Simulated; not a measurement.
**Li started at a second open point in spinel ZnGa2O4, 57 atoms, charge +1 (first site at 0.620, 0.381, 0.130 in fractions of the cell)**

All numbers come from an electronic-structure code (PAW, plane waves, no spin–orbit coupling) at the single k point (¼, ¼, ¼) without its symmetry partners. The atoms were relaxed with PBEsol in a fixed cell; other functionals are single points on those atoms unless said otherwise. The valence top and gap of the host come from its small cell on a dense mesh, with the band extrema sought between the mesh points, lined up by the mean potential, PBEsol gap 2.50 eV, HSE06 gap 4.36 eV, r²SCAN gap 3.20 eV. The charge correction uses an assumed dielectric constant of 10.4.

Cell: a = 8.340 Å, b = 8.340 Å, c = 8.340 Å, α = 90.00°, β = 90.00°, γ = 90.00°.

Nearest atoms after relaxation, from the placed atom (for vacancies from the middle of the vacant sites): O at 1.95 Å, O at 2.02 Å, O at 2.03 Å, Zn at 2.12 Å, Zn at 2.12 Å, O at 2.22 Å, O at 2.23 Å, O at 2.32 Å.

Chemical potentials μ are those of reference phases of the elements at zero temperature by the same functional (the usual solids, diamond for C, grey Sn, and the molecules H2, N2, O2, F2, Cl2, Br2 and S8).

```csv
functional,E(defect) − E(host) − Σ nμ + q·E_VBM (eV),monopole (eV),alignment (eV),formation energy at E_F = VBM (eV),moment (μB),"wall time, shared host"
PBEsol,-2.74,0.24,0.00,-2.50,0 (no spin),46 s on NVIDIA H100 (relaxation)
HSE06,-3.71,0.24,0.00,-3.47,0 (no spin),42 s on NVIDIA H100
r²SCAN,-2.98,0.24,0.00,-2.74,0 (no spin),20 s on NVIDIA H100
```

How does the monopole term follow by hand for this cubic cell?

q²·α·e²/(4πε₀)/(2εL) with the Madelung constant α = 2.837 and e²/4πε₀ = 14.40 eV·Å: 1 × 2.837 × 14.40 / (2 × 10.4 × 8.340) = 0.24 eV.

HSE06 one-electron levels near the gap (the ten most localised at most), from the host's valence top, not corrected for the charge's images:

| level (eV) | spin | filling | atoms sharing it | element of the atom with most weight |
| --- | --- | --- | --- | --- |
| -0.25 | both | 2.00 | 30.7 | spread |
| -0.20 | both | 2.00 | 31.3 | spread |
| -0.19 | both | 2.00 | 30.2 | spread |
| -0.17 | both | 2.00 | 30.0 | spread |
| -0.04 | both | 2.00 | 26.4 | spread |
| -0.02 | both | 2.00 | 34.1 | spread |
| 0.03 | both | 2.00 | 31.5 | spread |
| 0.06 | both | 2.00 | 22.9 | spread |
| 0.06 | both | 2.00 | 34.0 | spread |

r²SCAN one-electron levels near the gap (the ten most localised at most), from the host's valence top, not corrected for the charge's images:

```tsv
level (eV)	spin	filling	atoms sharing it	element of the atom with most weight
-0.30	both	2.00	30.4	spread
-0.28	both	2.00	32.9	spread
-0.24	both	2.00	33.0	spread
-0.18	both	2.00	33.2	spread
-0.15	both	2.00	29.6	spread
-0.14	both	2.00	31.2	spread
-0.03	both	2.00	27.7	spread
-0.01	both	2.00	33.6	spread
0.04	both	2.00	29.8	spread
0.07	both	2.00	25.1	spread
```

All elements are taken at their own reference at once; growth conditions shift these energies, within the limits that competing phases set.

One k point and a cell of this size can leave errors of several tenths of an eV in such numbers.
